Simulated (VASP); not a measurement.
# PbTe: training a machine-learned force field on the fly

PbTe, Fm-3m (no. 225), 32 atoms in the cell. PBE, on-the-fly training of a machine-learned force field; PAW potentials Pb, Te (PBE set).

Ensemble: NpT.

## Input

INCAR.step1:
```
GGA      = PE             # functional
PREC     = Normal         # precision mode
ENCUT    = 260            # plane-wave cutoff, eV
EDIFF    = 1E-5           # SCF threshold, eV
NELM     = 60             # most SCF steps
ALGO     = Normal         # electronic algorithm
LREAL    = Auto         
LASPH    = True           # aspherical terms in the spheres
ISMEAR   = 0              # smearing method
SIGMA    = 0.05           # smearing width, eV
ISYM     = 0            
LWAVE    = False          # write WAVECAR
LCHARG   = False          # write CHGCAR
IBRION   = 0              # ionic algorithm
NSW      = 4000           # ionic steps
POTIM    = 4.0            # step
TEBEG    = 269          
TEEND    = 1166         
MDALGO   = 3            
ISIF     = 3              # what is computed and relaxed
LANGEVIN_GAMMA= 10 10        
LANGEVIN_GAMMA_L= 10           
PMASS    = 100          
RANDOM_SEED= 963407 0 0   
ML_LMLFF = True         
ML_MODE  = train        
KPAR     = 4            
NCORE    = 2             
```

INCAR.step2:
```
GGA      = PE             # functional
PREC     = Normal         # precision mode
ENCUT    = 260            # plane-wave cutoff, eV
EDIFF    = 1E-5           # SCF threshold, eV
NELM     = 60             # most SCF steps
ALGO     = Normal         # electronic algorithm
LREAL    = Auto         
LASPH    = True           # aspherical terms in the spheres
ISMEAR   = 0              # smearing method
SIGMA    = 0.05           # smearing width, eV
ISYM     = 0            
LWAVE    = False          # write WAVECAR
LCHARG   = False          # write CHGCAR
ML_LMLFF = True         
ML_MODE  = refit        
KPAR     = 4            
NCORE    = 2             
```

KPOINTS:
```
k-points
0
Monkhorst-Pack
  2 2 2
```

POSCAR:
```
TePb
1.0
    0.0000000000      6.4620000000      6.4620000000
    6.4620000000      0.0000000000      6.4620000000
   12.9240000000     12.9240000000      0.0000000000
Pb Te
16 16
Direct
    0.0000000000      0.0000000000      0.0000000000
    0.0000000000      0.0000000000      0.2500000000
    0.0000000000      0.0000000000      0.5000000000
    0.0000000000      0.0000000000      0.7500000000
    0.0000000000      0.5000000000      0.0000000000
    0.0000000000      0.5000000000      0.2500000000
    0.0000000000      0.5000000000      0.5000000000
    0.0000000000      0.5000000000      0.7500000000
    0.5000000000      0.0000000000      0.0000000000
    0.5000000000      0.0000000000      0.2500000000
    0.5000000000      0.0000000000      0.5000000000
    0.5000000000      0.0000000000      0.7500000000
    0.5000000000      0.5000000000      0.0000000000
    0.5000000000      0.5000000000      0.2500000000
    0.5000000000      0.5000000000      0.5000000000
    0.5000000000      0.5000000000      0.7500000000
    0.2500000000      0.2500000000      0.1250000000
    0.2500000000      0.2500000000      0.3750000000
    0.2500000000      0.2500000000      0.6250000000
    0.2500000000      0.2500000000      0.8750000000
    0.2500000000      0.7500000000      0.1250000000
    0.2500000000      0.7500000000      0.3750000000
    0.2500000000      0.7500000000      0.6250000000
    0.2500000000      0.7500000000      0.8750000000
    0.7500000000      0.2500000000      0.1250000000
    0.7500000000      0.2500000000      0.3750000000
    0.7500000000      0.2500000000      0.6250000000
    0.7500000000      0.2500000000      0.8750000000
    0.7500000000      0.7500000000      0.1250000000
    0.7500000000      0.7500000000      0.3750000000
    0.7500000000      0.7500000000      0.6250000000
    0.7500000000      0.7500000000      0.8750000000
```

Commands (each step's output is kept before the next begins):
```
cat potpaw_PBE.64/Pb/POTCAR potpaw_PBE.64/Te/POTCAR > POTCAR
cp INCAR.step1 INCAR
mpirun -np 8 vasp_std > vasp.out
cp ML_ABN ../ML_AB1
cp ML_FFN ../ML_FFB
cp ML_ABN ML_AB
cp INCAR.step2 INCAR
mpirun -np 8 vasp_std > vasp.out
cp ML_FFN ../ML_FF
```

## Result

- Force error on the training data (eV/Å): 0.0198
- Energy error on the training data (eV/atom): 0.00042
- Steps with first-principles forces: 51
- Steps in all: 415

Stages of the training:

| From (K) | To (K) | Steps | With first-principles forces | Force error (eV/Å) |
|---|---|---|---|---|
| 269 | 1166 | 415 | 51 | 0.0210 |

Its time limit ended the stage from 269 to 1166 K at step 415 of 4000, near 362 K.

The force field was trained in 415 steps, 51 of them with a first-principles calculation.

VASP 6.6.1 took 4522 s on 8 cores (Intel Xeon Platinum 8259CL @ 2.50GHz (Skylake/Cascade Lake)), a shared host.
